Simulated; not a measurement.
**Charge transition levels of Nb started on a Si site next to a Si vacancy in β-Si3N4 (first site at 0.232, 0.406, 0.417 in fractions of the cell)**

Supercell of 41 atoms (a = 7.625 Å, b = 7.625 Å, c = 8.731 Å, α = 90.00°, β = 90.00°, γ = 120.00°), the single k point (¼, ¼, ¼) without its symmetry partners, the program with PAW and plane waves, without spin–orbit coupling. Each charge state was relaxed with PBEsol; other functionals are single points on PBEsol atoms; where several starts ran, each row takes the lowest. The valence top and gap of the host come from its small cell on a dense mesh, with the band extrema sought between the mesh points, lined up by the mean potential. Energies hold the monopole and alignment terms (assumed dielectric constant 8) and put the Fermi level at the host's valence top.

PBEsol (host gap 4.19 eV):

| charge | energy less that of q = +1 (eV) | moment (μB) | nearest atoms to the placed atom or the middle of the vacant sites (Å) |
| --- | --- | --- | --- |
| +1* | 0.000 | 4.0 | N 1.83, N 1.94, N 1.95, N 1.96 |
| 0* | -0.102 | 1.0 (absolute 2.7) | N 1.83, N 1.94, N 1.94, N 1.95 |
| −1 | 0.184 | 2.0 | N 1.79, N 1.94, N 1.94, N 1.95 |
| −2 | 1.312 | 1.0 | N 1.78, N 1.94, N 1.94, N 1.95 |

Question: Where do the PBEsol transition levels lie? A level (q/q′) is [E(q′) − E(q)]/(q − q′).

Answer: Among the charges computed, from the valence top: (+1/0) at -0.10 eV (with a starred state), below the gap; (0/−1) at 0.29 eV (with a starred state); (−1/−2) at 1.13 eV.

Question: With a host gap of 5.76 eV, estimate where HSE06 puts the levels of the charges +1, 0, −2.

Answer: Among the charges computed, from the valence top: (+1/0) at 0.37 eV; (0/−2) at 1.53 eV, across charges that are missing here (it is a level only if those are never the lowest).

HSE06 (host gap 5.76 eV):

```
charge  energy less that of q = +1 (eV)         moment (μB)  nearest atoms to the placed atom or the middle of the vacant sites (Å)
    +1                            0.000  2.0 (absolute 4.1)                                          N 1.83, N 1.94, N 1.95, N 1.96
     0                            0.370                3.0‡                                          N 1.83, N 1.94, N 1.94, N 1.95
    −2                            3.437                 1.0                                          N 1.78, N 1.94, N 1.94, N 1.95
```

* the charge sits partly or wholly in a band of the host, so this cell can't place a level with this state, and a match or miss with it says little.

A level within a few tenths of an eV of an edge may be shallow, or near the edge only because that functional's gap is too small. A cell of this size at one k point can't place a shallow carrier.

Semilocal functionals tend to spread a hole or an electron that a hybrid traps, and a hybrid on PBEsol atoms lacks the distortion that traps it.

Each state relaxed from few starts and may have missed a lower structure; the structure can change with the charge, also beyond the atoms listed.

The alignment term reaches 0.31 eV here, and the levels are uncertain by a good part of that.

By PBEsol the host's top filled band at this k point lies 0.42 eV below the valence top and its lowest empty band 0.52 eV above the conduction edge. A charge in those bands shifts the levels by as much, and the point-charge term doesn't apply to it.

A level outside the gap means that one of its two charge states isn't stable for a Fermi level in the gap, in this cell.

‡ the moment ended far from its start, and no run at another spin was made to compare.

The one level that rests on unmarked states, PBEsol's (−1/−2) at 1.13 eV, lies low in the gap and marks the complex as an acceptor there. Electron counting explains this. A missing Si leaves four holes in the N 2p dangling bonds around it, while Nb, with one valence electron more than the Si it replaces, can fill only one of them. The neutral complex therefore still has room for three electrons.

The moments of 2.0 and 1.0 μB at −1 and −2 fit two and then one unpaired hole. The Nb–N distances hardly change between these charges, which suggests that the added electron goes mainly to nitrogen near the vacancy and that Nb stays close to d⁰ Nb(V). The one short Nb–N contact is probably to a nitrogen that has lost a Si neighbour and binds Nb more strongly in return.

A charge of −3 would fill the last hole, and without it the calculation doesn't show how far up the gap −2 remains the preferred state.

Wall time of the runs, where recorded: PBEsol single point (5 runs), 1.4 to 6.9 s each on 7 to 8 threads, plus one NVIDIA GB300 GPU for 2 of the runs; PBEsol relaxation (4 runs, 41 atoms), 33 to 63 s each on 7 threads; HSE06 single point (7 runs), 6.2 s to 2.1 min each on 2 to 8 threads, plus one NVIDIA GB300 GPU for one of the runs. They ran on 2 to 8 threads of Arm Neoverse V2 (where recorded), plus one NVIDIA GB300 GPU for 3 of the runs. Launch command of the longest: `dft run in.yaml --threads 7 --pin off --max-ram 26600MiB --runs-dir r --events-out ev --progress --plain`. Each time covers all that its run computed. Some machines were shared with other jobs. The program was a development build.
